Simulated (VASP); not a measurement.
# PbSe: surface energy

PbSe, slab, 16 atoms in the cell. PBE; PAW potentials Pb_d, Se (PBE set).

Crystal: PbSe, Fm-3m; Vacuum (Å): 12; k-point spacing in the plane (1/Å): 0.35; Face: (1 1 0); Atomic planes: 8; Free planes on each face: all; Starting cell: bulk cell relaxed first with the same functional.

## Input

INCAR.step1:
```
SYSTEM = PbSe
PREC = Accurate
ENCUT = 360
EDIFF = 1E-7
ISMEAR = 0
SIGMA = 0.05
LREAL = .False.
LASPH = .True.
ALGO = Normal
NELM = 120
LWAVE = .False.
LCHARG = .False.
GGA = PE
KPAR = 8
```

INCAR.step2, as INCAR.step1 but for:
```
- KPAR = 8
```

INCAR.step3, as INCAR.step2 but for:
```
+ LVHAR = .True.
+ LVACPOTAV = .True.
+ LDIPOL = .True.
+ IDIPOL = 3
+ DIPOL = 0.5 0.5 0.5
+ IBRION = 2
+ NSW = 80
+ EDIFFG = -0.005
+ ISIF = 2
```

KPOINTS.step1:
```
Automatic mesh
0
Gamma
  5 3 24
  0 0 0
```

KPOINTS.step2:
```
Automatic mesh
0
Gamma
  5 3 1
  0 0 0
```

POSCAR.step1:
```
PbSe
1.0
    4.3902297819      0.0000000000      0.0000000000
    0.0000000000      6.2087224995      0.0000000000
    2.1951148909      3.1043612497      2.1951148909
Pb Se
1 1
Direct
    0.0000000000      0.0000000000      0.0000000000
    0.0000000000      0.5000000000      0.0000000000
```

POSCAR.step2:
```
PbSe
1.0
    4.3902297819      0.0000000000      0.0000000000
    0.0000000000      6.2087224995      0.0000000000
    0.0000000000      0.0000000000     27.3658042388
Pb Se
8 8
Direct
    0.2500000000      0.2500000000      0.2192517328
    0.7500000000      0.7500000000      0.2994655235
    0.2500000000      0.2500000000      0.3796793141
    0.7500000000      0.7500000000      0.4598931047
    0.2499999999      0.2500000000      0.5401068953
    0.7499999999      0.7500000000      0.6203206859
    0.2499999999      0.2500000000      0.7005344765
    0.7499999999      0.7500000000      0.7807482672
    0.2500000000      0.7500000000      0.2192517328
    0.7500000000      0.2500000000      0.2994655235
    0.2500000000      0.7500000000      0.3796793141
    0.7500000000      0.2500000000      0.4598931047
    0.2499999999      0.7500000000      0.5401068953
    0.7499999999      0.2500000000      0.6203206859
    0.2499999999      0.7500000000      0.7005344765
    0.7499999999      0.2500000000      0.7807482672
```

Commands (each step's output is kept before the next begins):
```
cat potpaw_PBE.64/Pb_d/POTCAR potpaw_PBE.64/Se/POTCAR > POTCAR
cp INCAR.step1 INCAR
cp KPOINTS.step1 KPOINTS
cp POSCAR.step1 POSCAR
mpirun -np 8 vasp_std > vasp.out
rm WAVECAR CHG
cp INCAR.step2 INCAR
cp KPOINTS.step2 KPOINTS
cp POSCAR.step2 POSCAR
mpirun -np 8 vasp_std > vasp.out
rm WAVECAR CHG
cp INCAR.step3 INCAR
mpirun -np 8 vasp_std > vasp.out
```

## Result

- Surface energy (J/m²): 0.30
- Surface energy, atoms not relaxed (J/m²): 0.47

Ionisation potential: 4.85 eV on both faces.

Electron affinity: 3.84 eV on both faces.

Spacings from the top against the bulk: -12.3 %, +16.3 %, -8.7 %.

Limits: The face is cut as in the bulk; no reconstruction is tried; spin-orbit coupling, left out here, moves the band edges of Pb compounds by some tenths of an eV; band edges are those on the mesh, and even and odd meshes hold different points.

VASP 6.6.1 took 648 s on 8 cores (Intel Xeon 6975P-C (Granite Rapids)), a shared host.
